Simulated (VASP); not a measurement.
# AlN in VASP: a series of runs

Runs on AlN. Level: PBE+D3(BJ). Tasks: single point.

Program: VASP 6.6.1. These are calculated values, not measurements. Logs are shortened: lines on timing, memory, paths and dates and some standing lists are left out, and cuts for length are marked.

### 1 The structure

The cell holds a slab with vacuum, 2 atoms: a = 3.121 Å, b = 3.121 Å, c = 28.000 Å, α = 90.00°, β = 90.00°, γ = 120.00°.

The cell was built by a generator and needn't be a form met in nature.

### 2 Single point, PBE+D3(BJ)

Contents of INCAR:

```
ALGO     = Normal         # electronic algorithm
DIPOL    = 0.5 0.5 0.500
EDIFF    = 1E-6           # SCF threshold, eV
ENCUT    = 520            # plane-wave cutoff, eV
GGA      = PE             # functional
IDIPOL   = 3            
ISIF     = 2              # what is computed and relaxed
ISMEAR   = 0              # smearing method
IVDW     = 12             # dispersion correction
LASPH    = True           # aspherical terms in the spheres
LCHARG   = True           # write CHGCAR
LDIPOL   = True         
LELF     = True           # ELF
LREAL    = False          # projectors in reciprocal space
LVACPOTAV= True         
LVHAR    = True         
LWAVE    = False          # write WAVECAR
NBANDS   = 11             # bands
NELM     = 80             # most SCF steps
PREC     = Accurate       # precision mode
SIGMA    = 0.02           # smearing width, eV
```

Contents of KPOINTS:

```
k-points
0
Gamma
  9 9 1
```

Contents of POSCAR:

```
AlN
1.0
    3.1214342925      0.0000000000      0.0000000000
   -1.5607171463      2.7032413935      0.0000000000
    0.0000000000      0.0000000000     28.0000000000
Al N
1 1
Direct
    0.3333333333      0.6666666667      0.5000000000
    0.6666666667      0.3333333333      0.5000000000
```

Potentials or basis: VASP PAW PBE potentials, release 64 (Al, N).

The run is started by

```console
$ cat potpaw_PBE.64/Al/POTCAR potpaw_PBE.64/N/POTCAR > POTCAR
$ mpirun -np 1 vasp_std > vasp.out
```

OUTCAR:

```text
EDIFF = 1E-6
   ENCUT = 520
   GGA = PE
   ISIF = 2
   ISMEAR = 0
   IVDW = 12
   LASPH = True
   LREAL = False
   NELM = 80
   PREC = Accurate
 IVDW          = 12

 ion  position               nearest neighbor table
   1  0.333  0.667  0.500-   2 1.80   2 1.80   2 1.80
   2  0.667  0.333  0.500-   1 1.80   1 1.80   1 1.80

  LATTYP: Found a hexagonal cell.
 ALAT       =     3.1214342925
 C/A-ratio  =     8.9702352753

  Lattice vectors:

 A1 = (   3.1214342925,   0.0000000000,   0.0000000000)
 A2 = (  -1.5607171463,   2.7032413935,   0.0000000000)
 A3 = (   0.0000000000,   0.0000000000,  28.0000000000)

Analysis of symmetry for initial positions (statically):
=====================================================================
 Subroutine PRICEL returns:
 Original cell was already a primitive cell.

 Routine SETGRP: Setting up the symmetry group for a
 hexagonal supercell.

 Subroutine GETGRP returns: Found 12 space group operations
 (whereof 12 operations were pure point group operations)
 out of a pool of 24 trial point group operations.

The static configuration has the point symmetry D_3h.

Analysis of symmetry for dynamics (positions and initial velocities):
=====================================================================
 Subroutine PRICEL returns:
 Original cell was already a primitive cell.

 Routine SETGRP: Setting up the symmetry group for a
 hexagonal supercell.

 Subroutine GETGRP returns: Found 12 space group operations
 (whereof 12 operations were pure point group operations)
 out of a pool of 24 trial point group operations.

The dynamic configuration has the point symmetry D_3h.

 Subroutine INISYM returns: Found 12 space group operations
 (whereof 12 operations are pure point group operations),
 and found     1 'primitive' translations

----------------------------------------------------------------------------------------

                                     Primitive cell

  volume of cell :     236.2637

  direct lattice vectors                    reciprocal lattice vectors
     3.121434293  0.000000000  0.000000000     0.320365546  0.184963134  0.000000000
    -1.560717146  2.703241393  0.000000000     0.000000000  0.369926268  0.000000000
     0.000000000  0.000000000 28.000000000     0.000000000  0.000000000  0.035714286

  length of vectors
     3.121434293  3.121434292 28.000000000     0.369926268  0.369926268  0.035714286

  position of ions in fractional coordinates (direct lattice)
     0.333333333  0.666666667  0.500000000
     0.666666667  0.333333333  0.500000000

  ion indices of the primitive-cell ions
   primitive index   ion index
                 1           1
                 2           2

----------------------------------------------------------------------------------------

 KPOINTS: k-points

Automatic generation of k-mesh.
 Grid dimensions read from file:
 generate k-points for:    9    9    1

 Generating k-lattice:

  Cartesian coordinates                     Fractional coordinates (reciprocal lattice)
     0.035596172  0.020551459  0.000000000     0.111111111  0.000000000  0.000000000
     0.000000000  0.041102919  0.000000000     0.000000000  0.111111111  0.000000000
     0.000000000  0.000000000  0.035714286     0.000000000  0.000000000  1.000000000

  Length of vectors
     0.041102919  0.041102919  0.035714286

  Shift w.r.t. Gamma in fractional coordinates (k-lattice)
     0.000000000  0.000000000  0.000000000

 Subroutine IBZKPT returns following result:
 ===========================================

 Found     12 irreducible k-points:

 Following reciprocal coordinates:
            Coordinates               Weight
  0.000000  0.000000  0.000000      1.000000
  0.111111  0.000000  0.000000      6.000000
  0.222222  0.000000  0.000000      6.000000
  0.333333  0.000000  0.000000      6.000000
  0.444444  0.000000  0.000000      6.000000
  0.111111  0.111111  0.000000      6.000000
  0.222222  0.111111  0.000000     12.000000
  0.333333  0.111111  0.000000     12.000000
  0.444444  0.111111  0.000000      6.000000
  0.222222  0.222222  0.000000      6.000000
  0.333333  0.222222  0.000000     12.000000
  0.333333  0.333333  0.000000      2.000000
   k-points           NKPTS =     12   k-points in BZ     NKDIM =     12   number of bands    NBANDS=     11
   number of dos      NEDOS =    301   number of ions     NIONS =      2
   total plane-waves  NPLWV = 120960
   dimension x,y,z NGX =    24 NGY =   24 NGZ =  210
   dimension x,y,z NGXF=    48 NGYF=   48 NGZF=  420
   ions per type =               1   1
   NGX,Y,Z   is equivalent  to a cutoff of  12.78, 12.78, 12.47 a.u.
   NGXF,Y,Z  is equivalent  to a cutoff of  25.56, 25.56, 24.94 a.u.
 SYSTEM =  unknown system
   PREC   = accura    normal or accurate (medium, high low for compatibility)
   ISTART =      0    job   : 0-new  1-cont  2-samecut
   ICHARG =      2    charge: 1-file 2-atom 10-const
   ISPIN  =      1    spin polarized calculation?
   LNONCOLLINEAR =      F non collinear calculations
   LSORBIT =      F    spin-orbit coupling
   LASPH  =      T    aspherical Exc in radial PAW
   ENCUT  =  520.0 eV  38.22 Ry    6.18 a.u.   5.80  5.80 52.06*2*pi/ulx,y,z
   NELM   =     80;   NELMIN=  2; NELMDL= -5     # of ELM steps
   EDIFF  = 0.1E-05   stopping-criterion for ELM
   LREAL  =      F    real-space projection
   EDIFFG = 0.1E-04   stopping-criterion for IOM
   NSW    =      0    number of steps for IOM
   IBRION =     -1    ionic relax: 0-MD 1-quasi-New 2-CG
   NFREE  =      0    steps in history (QN), initial steepest desc. (CG)
   ISIF   =      2    stress and relaxation
   ISYM   =      2    0-nonsym 1-usesym 2-fastsym
   POTIM  = 0.5000    time-step for ionic-motion
   TEBEG  =    0.0;   TEEND  =   0.0 temperature during run
   PSTRESS=    0.0 pullay stress
   NELECT =       8.0000    total number of electrons
   NUPDOWN=      -1.0000    fix difference up-down
   EMIN   =  10.00;   EMAX   =-10.00  energy-range for DOS
   EFERMI =   0.00;   METHOD = LEGACY
   ISMEAR =     0;   SIGMA  =   0.02  broadening in eV -4-tet -1-fermi 0-gaus
   EFERMI_NEDOS =   21; number of points for ismear=-14 and -15
   IALGO  =     38    algorithm
   IMIX   =      4    mixing-type and parameters
     AMIX     =   0.40;   BMIX     =  1.00
     AMIX_MAG =   1.60;   BMIX_MAG =  1.00
  volume/ion in A,a.u.               =     118.13       797.19
  Fermi-wavevector in a.u.,A,eV,Ry     =   0.529630  1.000855  3.816540  0.280508
  Thomas-Fermi vector in A             =   1.551816
   LORBIT       =      0    0 simple, 1 ext, 2 COOP (PROOUT), +10 PAW based schemes
   GGA     = PE    functional components
   LHFCALC =     F    Hartree Fock is set to
   AEXX    =    0.0000 exact exchange contribution
   IVDW    =    12    specifies the selected vdW correction
   LEPSILON=     F    determine dielectric tensor
   LRPA    =     F    only Hartree local field effects (RPA)
 non-spin polarized calculation
 Gauss-broadening in eV      SIGMA  =   0.02
  energy-cutoff  :      520.00
  volume of cell :      236.26
 maximum number of plane-waves:      6396
 NGX is ok and might be reduce to    24
   NGX = 11   NGY = 11   NGZ =105

 dipolmoment           0.000000      0.000000      0.000000 electrons x Angstroem

 number of electron       7.9999998 magnetization

 dipolmoment           0.000000      0.000000     -0.000000 electrons x Angstroem

 Free energy of the ion-electron system (eV)
  ---------------------------------------------------
  ext. energy  EPLUGINS =         0.00000000
  ---------------------------------------------------
  free energy    TOTEN  =       -13.86846281 eV

  energy without entropy =      -13.86846281  energy(sigma->0) =      -13.86846281

 E-fermi :  -4.2131     XC(G=0):  -1.5113

 val. band max:       -4.3097231851   @ k =   0.3333   0.3333   0.0000
 cond. band min:      -1.3886671316   @ k =   0.0000   0.0000   0.0000
 fundamental gap:      2.9210560535
 Fermi energy:        -4.2131019227

 k-point     1 :       0.0000    0.0000    0.0000
  band No.  band energies     occupation
      1     -18.0069      2.00000
      2      -6.5765      2.00000
      3      -5.0197      2.00000
      4      -5.0197      2.00000
      5      -1.3887      0.00000
      6       0.5588      0.00000
      7       0.9841      0.00000
      8       1.3357      0.00000
      9       1.3641      0.00000
     10       2.1954      0.00000
     11       2.2761      0.00000

 k-point     2 :       0.1111    0.0000    0.0000
  band No.  band energies     occupation
      1     -17.8749      2.00000
      2      -6.4079      2.00000
      3      -5.6627      2.00000
      4      -5.1168      2.00000
      5      -0.9556      0.00000
      6       0.7588      0.00000
      7       1.2455      0.00000
      8       1.6014      0.00000
      9       1.6196      0.00000
     10       2.4836      0.00000
     11       2.4873      0.00000

 k-point     3 :       0.2222    0.0000    0.0000
  band No.  band energies     occupation
      1     -17.5124      2.00000
      2      -6.9668      2.00000
      3      -5.9309      2.00000
      4      -5.3480      2.00000
      5      -0.0459      0.00000
      6       1.2561      0.00000
      7       2.0134      0.00000
      8       2.2942      0.00000
      9       2.4059      0.00000
     10       3.0486      0.00000
     11       3.2721      0.00000
[... 99 lines left out ...]
 k-point    11 :       0.3333    0.2222    0.0000
  band No.  band energies     occupation
      1     -16.5204      2.00000
      2      -8.5974      2.00000
      3      -7.0784      2.00000
      4      -4.4705      2.00000
      5       1.5090      0.00000
      6       3.1120      0.00000
      7       4.4521      0.00000
      8       4.6780      0.00000
      9       5.7840      0.00000
     10       5.8467      0.00000
     11       6.0517      0.00000

 k-point    12 :       0.3333    0.3333    0.0000
  band No.  band energies     occupation
      1     -16.4203      2.00000
      2      -8.1456      2.00000
      3      -7.9221      2.00000
      4      -4.3097      2.00000
      5       1.7258      0.00000
      6       3.8072      0.00000
      7       4.0036      0.00000
      8       4.8655      0.00000
      9       6.3401      0.00000
     10       7.1839      0.00000
     11       7.6520      0.00000

------------------------ aborting loop because EDIFF is reached ----------------------------------------

 Edisp (eV)   -0.18490

 E8    (eV) :    -0.0761

  FORCE on cell =-STRESS in cart. coord.  units (eV):
  Direction    XX          YY          ZZ          XY          YZ          ZX
  --------------------------------------------------------------------------------------
  -------------------------------------------------------------------------------------
  Total      -0.02781    -0.02781    -0.01151     0.00000     0.00000     0.00000
  in kB      -0.18856    -0.18856    -0.07805     0.00000     0.00000     0.00000
  external pressure =       -0.15 kB  Pullay stress =        0.00 kB

 VOLUME and BASIS-vectors are now :
 -----------------------------------------------------------------------------
  energy-cutoff  :      520.00
  volume of cell :      236.26
      direct lattice vectors                 reciprocal lattice vectors
     3.121434293  0.000000000  0.000000000     0.320365546  0.184963134  0.000000000
    -1.560717146  2.703241393  0.000000000     0.000000000  0.369926268  0.000000000
     0.000000000  0.000000000 28.000000000     0.000000000  0.000000000  0.035714286

 POSITION                                       TOTAL-FORCE (eV/Angst)
 -----------------------------------------------------------------------------------
     -0.00000      1.80216     14.00000        -0.000000      0.000000      0.000000
      1.56072      0.90108     14.00000         0.000000     -0.000000      0.000000
 -----------------------------------------------------------------------------------
    total drift:                               -0.000001      0.000001      0.000000

  FREE ENERGIE OF THE ION-ELECTRON SYSTEM (eV)
  ---------------------------------------------------
  free  energy   TOTEN  =       -14.0533653701 eV

  energy  without entropy=      -14.0533653701  energy(sigma->0) =      -14.05336537

 vacuum level on the upper side and lower side of the slab         1.009         1.009
```

Run time: 95 s. Hardware: 1 thread of AMD EPYC 7R43 (Zen 3), shared host; peak memory 0.31 GiB.

What came out:

```
Free energy                            : -14.0534 eV
Band gap on the k mesh                 : 2.92 eV, indirect (least direct gap 3.63 eV)
Dispersion energy per atom             : -0.092 eV
Ionisation potential of the upper face : 5.32 eV
```

Levels at points of the mesh, in eV from the valence-band top:
| k point | band 2 | band 3 | band 4 | band 5 | band 6 | band 7 |
| --- | --- | --- | --- | --- | --- | --- |
| (0.00, 0.00, 0.00) | -2.27 | -0.71 | -0.71 | 2.92 | 4.87 | 5.29 |

### 3 Single point, PBE+D3(BJ)

Contents of INCAR:

```
  PREC = Accurate
  ENCUT = 520
  EDIFF = 1E-6
  ISMEAR = 0
  SIGMA = 0.02
  LREAL = F
  LASPH = T
  NELM = 60
  ALGO = Normal
  ISIF = 2
  LWAVE = F
  LCHARG = F
  LDIPOL = T
  IDIPOL = 3
  DIPOL = 0.5 0.5 0.500
  GGA = PE
  IVDW = 12
  NBANDS = 11
```

Contents of KPOINTS:

```
Automatic mesh
0
Gamma
  9 9 1
```

Contents of POSCAR:

```
AlN
1.0
    3.1214342925      0.0000000000      0.0000000000
   -1.5607171463      2.7032413935      0.0000000000
    0.0000000000      0.0000000000     28.0000000000
Al N
1 1
Direct
    0.3333333333      0.6666666667      0.5000004022
    0.6666666667      0.3333333333      0.4999995978
```

Potentials or basis: VASP PAW PBE potentials, release 64 (Al, N).

The run is started by

```console
$ cat potpaw_PBE.64/Al/POTCAR potpaw_PBE.64/N/POTCAR > POTCAR
$ mpirun -np 1 vasp_std > vasp.out
```

Run time: 87 s. Hardware: 1 thread of AMD EPYC 7R43 (Zen 3), shared host; peak memory 0.31 GiB.

Results (log left out):

```
Free energy                : -14.0534 eV
Band gap on the k mesh     : 2.92 eV, indirect (least direct gap 3.63 eV)
Dispersion energy per atom : -0.092 eV
```

Levels at points of the mesh, in eV from the valence-band top:
```csv
k point,band 1,band 2,band 3,band 4,band 5,band 6,band 7,band 8,band 9
"(0.00, 0.00, 0.00)",-13.70,-2.27,-0.71,-0.71,2.92,4.87,5.29,5.65,5.67
```

As with any semilocal functional, this PBE gap is likely too small.

### 4 Single point, PBE+D3(BJ) (the clean substrate in the cell of the map)

Contents of INCAR:

```
PREC = Accurate ; ENCUT = 520
EDIFF = 1E-6 ; ISMEAR = 0
SIGMA = 0.05 ; LREAL = F
LASPH = T ; NELM = 60
ALGO = Normal ; ISIF = 2
LWAVE = F ; LCHARG = T
LDIPOL = T ; IDIPOL = 3
DIPOL = 0.5 0.5 0.235 ; GGA = PE
IVDW = 12 ; LELF = T
LVHAR = T ; LVACPOTAV = T
NBANDS = 11
```

KPOINTS is that of step 3.

Contents of POSCAR:

```
AlN
1.0
    3.1214342925      0.0000000000      0.0000000000
   -1.5607171463      2.7032413935      0.0000000000
    0.0000000000      0.0000000000     17.0000000000
Al N
1 1
Direct
    0.3333333333      0.6666666667      0.2352941176
    0.6666666667      0.3333333333      0.2352941176
```

The run is started by

```console
$ cat potpaw_PBE.64/Al/POTCAR potpaw_PBE.64/N/POTCAR > POTCAR
$ mpirun -np 1 vasp_std > vasp.out
```

Wall time 62 s (1 thread of AMD EPYC 7R43 (Zen 3), shared host); peak memory 0.21 GiB.

Results (log left out):

| Quantity | Value |
| --- | --- |
| Free energy | -14.0537 eV |
| Band gap on the k mesh | 2.92 eV, indirect (least direct gap 3.63 eV) |
| Dispersion energy per atom | -0.093 eV |
| Ionisation potential of the upper face | 5.32 eV |

Levels at points of the mesh, in eV from the valence-band top:
| k point | band 1 | band 2 | band 3 | band 4 | band 5 | band 6 | band 7 | band 8 | band 9 |
| --- | --- | --- | --- | --- | --- | --- | --- | --- | --- |
| (0.00, 0.00, 0.00) | -13.70 | -2.27 | -0.71 | -0.71 | 2.92 | 4.91 | 5.34 | 6.45 | 6.71 |
